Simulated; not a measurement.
**Zr2PbO: relaxation step by step**

The cell of Zr2PbO is invented: random cell by space group and Wyckoff sites (P6/mmm, No. 191). Lengths were set from tabulated atomic sizes, so they are only a guess.

```xyz
4
Lattice="3.6457 0.0000 0.0000 -1.8228 3.1572 0.0000 0.0000 0.0000 7.4394" Properties=species:S:1:pos:R:3 pbc="T T T"
Zr    0.0000    0.0000    2.2470
Zr    0.0000    0.0000    5.1923
Pb    0.0000    0.0000    0.0000
O     0.0000    0.0000    3.7197
```

Level of theory: DFT PBE, scalar-relativistic, plane waves, PAW. Cutoff 420 eV, Gaussian smearing, Γ-centred meshes. Cell and atoms relax first on a coarse mesh and then on a finer one. In between, the cell is made exact in the group found at 0.06 Å. In metals the finer mesh still leaves noise of several meV/atom or more. The steps can't lower the symmetry of their start. No spin polarisation in the relaxation; trial moments died out in a coarse test.

Steps on the 6×6×4 mesh (4 atoms, 15 steps). The free energy counts from the last step; the plane-wave basis is renewed at times, which shifts energy and pressure.

```
step  ΔF (meV/atom)  V (Å³/atom)  P (GPa)  largest force component (eV/Å)
   1         4731.3        21.41    89.89                          20.532
   2         2887.7        22.38    56.85                           7.167
   3         1837.0        23.26    37.12                           3.118
   4         1121.4        23.93    23.23                           0.806
   5          628.7        24.36    12.64                           0.117
   6          314.1        24.25     4.99                           0.557
   7          125.2        22.55     3.29                           0.719
   8           93.2        23.51    -2.00                           0.136
   9           88.3        22.74     0.26                           0.010
  10           88.1        22.87     0.08                           0.025
  11           16.8        22.87     3.26                           0.159
  12            3.1        23.34     1.13                           0.039
  13            1.4        23.73    -0.22                           0.008
  14            1.2        23.67    -0.01                           0.002
  15            0.0        23.67     0.01                           0.000
```

The relaxed structure, after a last relaxation on the converged mesh:

```yaml
crystal:
  lattice:
    - [3.29231, 0.00000, 0.00000]
    - [-1.64616, 2.85122, 0.00000]
    - [0.00000, 0.00000, 10.14531]
  atoms:
    - { symbol: Zr, position: [0.00000, 0.00000, 0.30903] }
    - { symbol: Zr, position: [0.00000, 0.00000, 0.69097] }
    - { symbol: Pb, position: [0.00000, 0.00000, 0.00000] }
    - { symbol: O, position: [0.00000, 0.00000, 0.50000] }
```

The symmetry stays P6/mmm (No. 191). The volume per atom grows by 11.2 %, from 21.4 to 23.8 Å³. The shortest distance goes from 1.47 Å (Zr–O) to 1.94 Å (Zr–O). The ratio c/a of the conventional cell changes by a factor of 1.51. The energy falls by about 4.7 eV/atom (the start's value is from the coarse mesh). Around Zr lie 1 O at 1.94 Å, 1 Pb at 3.14 Å and 6 Zr at 3.29 Å; Pb is surrounded by 2 Zr at 3.14 Å and 6 Pb at 3.29 Å; O has 2 Zr at 1.94 Å.

```json
{
 "Volume per atom": "23.81 Å³",
 "Density": "7.07 g/cm³",
 "Formation energy": "−0.73 eV/atom",
 "Gap on the 18×18×6 mesh of the 4-atom cell": "0 eV (a metal)"
}
```

The zero of energy is the elements' standard structures at the same level (O₂ as a molecule); no fitted shifts are applied.

The last run used Gaussian smearing of 0.10 eV. These runs have no spin–orbit coupling, which can matter for Pb. Symmetry constrained the relaxation, so the result can be a saddle point. In all, the 3 runs took 6.5 min on 1 thread of AMD EPYC (Zen 3), on a shared host. Another cell of Zr2PbO relaxed alike, in P4/nmm, lies 0.53 eV/atom lower, so this cell isn't the stable form at this level.
